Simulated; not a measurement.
ScF3: phonon entropy and phonon heat capacity against temperature

Results calculated with an electronic-structure code, not measured. Harmonic vibrational free energy, entropy and heat capacity at constant volume, per atom, from the force constants of a q mesh, imaginary modes left out; plane waves with PAW datasets, Gamma-centred k mesh.

Structure of every row (space group Pm-3m, No. 221):
```
ScF3
1.0
      4.0632     0.0000     0.0000
      0.0000     4.0632     0.0000
      0.0000     0.0000     4.0632
Sc F
1 3
Direct
  0.50000 0.50000 0.50000
  0.00000 0.50000 0.50000
  0.50000 0.00000 0.50000
  0.50000 0.50000 0.00000
```

Settings of every row: functional PBE; dispersion none; spin none; wave cutoff 420 eV; k mesh 6x6x6; occupations fixed; smearing width 0 eV; pressure 0 GPa; phonon method linear response; q mesh 2x2x2.

Limits: coarse q mesh; the cell comes from a prototype or a list of computed structures and needn't be the stable phase.

| row | temperature (K) | phonon entropy (kB/atom) | phonon heat capacity (kB/atom) | phonon free energy (meV/atom) |
| --- | --- | --- | --- | --- |
| 1 | 200 | 2.144 | 2.201 | 32.8 |
| 2 | 300 | ? | ? | ? |
| 3 | 400 | 3.879 | 2.733 | -20.3 |
| 4 | 500 | 4.499 | 2.822 | -56.5 |
| 5 | 600 | 5.018 | 2.873 | -97.6 |
| 6 | 700 | 5.464 | 2.905 | -142.8 |
| 7 | 800 | 5.853 | 2.927 | -191.6 |
| 8 | 900 | 6.199 | 2.942 | -243.5 |
| 9 | 1000 | 6.51 | 2.953 | -298.3 |

Question: what phonon entropy and phonon heat capacity should row 2 give?

Worked fit of phonon entropy. Entropy rises as the heat capacity times the change of ln T, so take t = ln(T / 300 K). The shown rows have t = -0.4055, 0.2877, 0.5108, 0.6931, 0.8473, 0.9808, 1.0986, 1.204. Least squares give phonon entropy = 3.1411 + 2.55274 × t + 0.21038 × t² kB/atom; a straight line predicts inner rows, each left out in turn, worse (root mean square 0.055 against 0.011 kB/atom). The rows lie off it by 0.003, -0.014, -0.001, 0.007, 0.009, 0.006, 0.000, -0.010 (root mean square 0.0077 kB/atom), a smooth pattern that one more power would take up: the form is only approximate. The slope at t = 0, 2.55 kB/atom, estimates the heat capacity at 300 K. The withheld row has t = 0, so the fit gives 3.1411 + 2.55274 × (0) + 0.21038 × (0)² = 3.141 kB/atom.

The calculation gave 3.115 kB/atom. The fit lies 0.026 kB/atom (0.6 % of the column's range) above it; its largest miss of a shown row is 0.014 kB/atom.

Worked fit of phonon heat capacity. At high temperature a harmonic heat capacity falls short of its limit by a term in 1/T², so take t = (100 K / T)². The shown rows have t = 0.25, 0.0625, 0.04, 0.02778, 0.02041, 0.01562, 0.01235, 0.01. Least squares give phonon heat capacity = 2.9974 − 4.5989 × t + 5.653 × t² kB/atom; a straight line predicts inner rows, each left out in turn, worse (root mean square 0.022 against 0.0014 kB/atom). The rows lie off it by 0.000, 0.001, 0.000, -0.001, -0.001, 0.000, 0.001, 0.001. The constant, 2.9974 kB/atom, is to be held against the harmonic limit of 3 k_B an atom. The withheld row has t = 0.11111, so the fit gives 2.9974 − 4.5989 × (0.11111) + 5.653 × (0.11111)² = 2.556 kB/atom.

The calculation gave 2.564 kB/atom. The fit lies 0.008 kB/atom (1.1 % of the column's range) below it; its largest miss of a shown row is 0.001 kB/atom.

The other values of row 2: phonon free energy 9.9 meV/atom.

The PBE phonon run behind this needed 3.6 min of wall time on one thread of Arm Neoverse V1, with a peak memory of 0.7 GiB. Launch command: `dft run input.yaml --threads 1 --pin off --max-ram 2560MiB --backend cpu --events-out ev --progress --plain --runs-dir out`. The host was shared, so the time is rough. The program was a development build.
